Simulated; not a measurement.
## Relaxing ThS in the rocksalt structure

**The experiment.** The Crystallography Open Database holds a cell as deposited of cubic ThS (space group Fm-3m), temperature not stated (1971): a = 5.671 Å, 22.80 Å³/atom.

Method: PBE, scalar-relativistic; no spin polarisation; PAW, 420 eV, Γ-centred 10×10×10 mesh, 0.05 eV Gaussian smearing; PAW files: the program's generated set soft_2.

The start was a prototype's sites filled with these elements; the Crystallography Open Database holds the compound in this structure.

The first cell, 9 % over the database's volume:

```
Th S
1.0
     0.00000    2.91482    2.91482
     2.91482    0.00000    2.91482
     2.91482    2.91482    0.00000
Th S
1 1
Direct
  0.50000 0.50000 0.50000
  0.00000 0.00000 0.00000
```

The first steps of the search for zero pressure:

| run | level | k-mesh | kind | V (Å³/atom) | P (GPa) | gap on the mesh (eV) |
| --- | --- | --- | --- | --- | --- | --- |
| 1 | PBE | 10×10×10 | fixed cell | 24.76 | -6.2 | metal |

(1) At which volume does PBE reach zero pressure?

Answer:

(1) 23.33 Å³/atom, about 5.8 % under the start.

The steps that followed:

| run | level | k-mesh | kind | V (Å³/atom) | P (GPa) | E − E(final) (meV/atom) | gap on the mesh (eV) |
| --- | --- | --- | --- | --- | --- | --- | --- |
| 2 | PBE | 10×10×10 | fixed cell | 23.74 | -2.0 | 2.6 | metal |
| 3 | PBE | 10×10×10 | fixed cell | 23.33 | 0.0 | 0.0 | metal |

The final structure (symmetry read at 0.01 Å). It takes space group Fm-3m (No. 225, cubic). The conventional cell has a = 5.715 Å, b = 5.715 Å, c = 5.715 Å, α = 90.00°, β = 90.00°, γ = 90.00°. Th (site symmetry m-3m) is surrounded by 6 S at 2.86 Å. S (site symmetry m-3m) is surrounded by 6 Th at 2.86 Å. (Neighbours are counted to 15 % beyond the shortest distance.)

- At the final geometry the gap, band path included, is zero (metallic).
- The equation of state gives B0 = 119 GPa and B0′ = 4.6.
- Against the elements' standard states, run alike and uncorrected, the formation energy is -1.85 eV/atom.

**Reading the result.**

A formal count (Th⁴⁺, S²⁻) leaves 2 electrons a formula unit beyond the anions' closed shells. They go into the bands above the anion p states, which fits the metal found.

**Comparison.** The computed cell (5.715 Å, 23.33 Å³/atom) differs from the database's by +2.3 % in volume, about +0.8 % in length. PBE usually overestimates volumes by a few per cent. Spin–orbit coupling, left out, also moves the volume of such heavy elements' compounds.

These numbers lack spin–orbit coupling.

Run times: 11 of the runs behind this (PBE single point; inputs of 2 atoms) took 1.8 to 14 s of wall time each (median 1.9 s), on 2 threads (processor not recorded). The program was a development build.
